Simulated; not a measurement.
**LaNi2P2 with scf.occupations.width, scf.occupations.method, basis.ecutrho_ratio changed**

All numbers are calculated (PBE, no spin polarisation, no spin-orbit coupling; PAW set soft_2, 420 eV, k-mesh 12×12×12), not measured. These are the settings of the reference run.

Cell:

```xyz
5
Lattice="-2.0051 2.0051 4.8369 2.0051 -2.0051 4.8369 2.0051 2.0051 -4.8369" Properties=species:S:1:pos:R:3 pbc="T T T"
La    0.0000    0.0000    0.0000
Ni    0.0000    2.0051    2.4185
Ni    2.0051    0.0000    2.4185
P     0.0000    0.0000    3.5629
P     0.0000    0.0000    6.1109
```

The reference run of this cell is solved again as a single point with these keys changed:

| key | reference run | changed run |
| --- | --- | --- |
| scf.occupations.width | 0.05 | not typed |
| scf.occupations.method | gaussian | tetrahedron_uncorrected |
| basis.ecutrho_ratio | not typed | 12 |

How does the changed run end?



```
                                    quantity  reference run  changed run
energy, changed less reference (meV an atom)              0          4.3
                              pressure (GPa)            0.0          0.0
                        largest force (eV/Å)           0.00         0.02
                        gap on the mesh (eV)           0.00         0.00
```

The energy moves by 4.3 meV an atom (0.02 eV for the cell). It took 8 iterations from the trained starting density.

Caveats: the reference run: a metal with Cr, Mn, Fe, Co or Ni was run without spin, and may be magnetic; a single point, atoms not relaxed again.

Of two timed runs behind this (inputs of 5 atoms), the shorter took 5.3 s of wall time and the longer 28 s, on 8 threads of Arm Neoverse V1. For example: PBE cell relaxation, 28 s. Launch command: `dft run input.yaml --threads 8 --pin off --max-ram 14336MiB --backend cpu --events-out ev --progress --plain --runs-dir out`. The hosts were shared with other jobs. The program was a development build.
